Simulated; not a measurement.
These are results of DFT PBE, scalar-relativistic, plane waves, PAW, not measurements. The screen uses 420 eV, coarse Γ-centred meshes (up to 0.6 Å⁻¹ on the start cell), Gaussian smearing of 0.2 eV, tolerances of 0.08 eV/Å and 0.8 GPa and 16 steps at most, with the symmetry of each start kept. No spin polarisation. Energies are free energies per atom, good to about 0.1 eV/atom between metallic cells, end volumes are rough, and groups of ends are read at 0.1 Å.

Two unrelaxed guesses for Ti₄C₃:

Cell 1.

```cif
data_structure
_symmetry_space_group_name_H-M 'Pm-3m'
_symmetry_Int_Tables_number 221
_cell_length_a 4.6634
_cell_length_b 4.6634
_cell_length_c 4.6634
_cell_angle_alpha 90.000
_cell_angle_beta 90.000
_cell_angle_gamma 90.000
_cell_volume 101.42
loop_
_atom_site_label
_atom_site_type_symbol
_atom_site_symmetry_multiplicity
_atom_site_Wyckoff_symbol
_atom_site_fract_x
_atom_site_fract_y
_atom_site_fract_z
_atom_site_occupancy
Ti1 Ti 3 d 0.50000 0.00000 0.00000 1
Ti2 Ti 1 b 0.50000 0.50000 0.50000 1
C1 C 3 c 0.00000 0.50000 0.50000 1
```

Cell 2.

```cif
data_structure
_symmetry_space_group_name_H-M 'R-3m:H'
_symmetry_Int_Tables_number 166
_cell_length_a 5.4187
_cell_length_b 5.4187
_cell_length_c 13.3359
_cell_angle_alpha 90.000
_cell_angle_beta 90.000
_cell_angle_gamma 120.000
_cell_volume 339.12
loop_
_atom_site_label
_atom_site_type_symbol
_atom_site_symmetry_multiplicity
_atom_site_Wyckoff_symbol
_atom_site_fract_x
_atom_site_fract_y
_atom_site_fract_z
_atom_site_occupancy
Ti1 Ti 3 b 0.66667 0.33333 0.83333 1
Ti2 Ti 9 d 0.16667 0.33333 0.83333 1
C1 C 9 e 0.50000 0.00000 0.00000 1
```

**Question.** Does the order of the two change on relaxation?

**Answer.** As given, cell 1 is lower by 1.97 eV/atom. Relaxed, both fall into the same structure. Cell 1 goes from Pm-3m at 14.5 Å³/atom to Pm-3m at 11.5 Å³/atom and gains 0.37 eV/atom. Cell 2 goes from R-3m at 16.1 Å³/atom to Pm-3m at 11.4 Å³/atom and gains 2.34 eV/atom. The closest pair in cell 1 goes from Ti–C at 2.33 Å to Ti–C at 2.16 Å. The closest pair in cell 2 goes from C–C and Ti–Ti at 2.71 Å to Ti–C at 2.15 Å. At the end, in cell 1: Ti on a site of symmetry 4/mmm is surrounded by 4 C at 2.16 Å; Ti on a site of symmetry m-3m has 6 C at 2.16 Å; C is surrounded by 6 Ti at 2.16 Å.

Cost: of two of the runs behind this (PBE cell relaxation; inputs of 7 atoms), the shorter took 5.6 s of wall time and the longer 25 s, on one thread of AMD EPYC 9R45 (Zen 5). Launch command: `dft run input.yaml --threads 1 --pin off --max-ram 2560MiB --backend cpu --events-out ev --progress --plain --runs-dir out`. The hosts were shared with other jobs. The program was a development build.
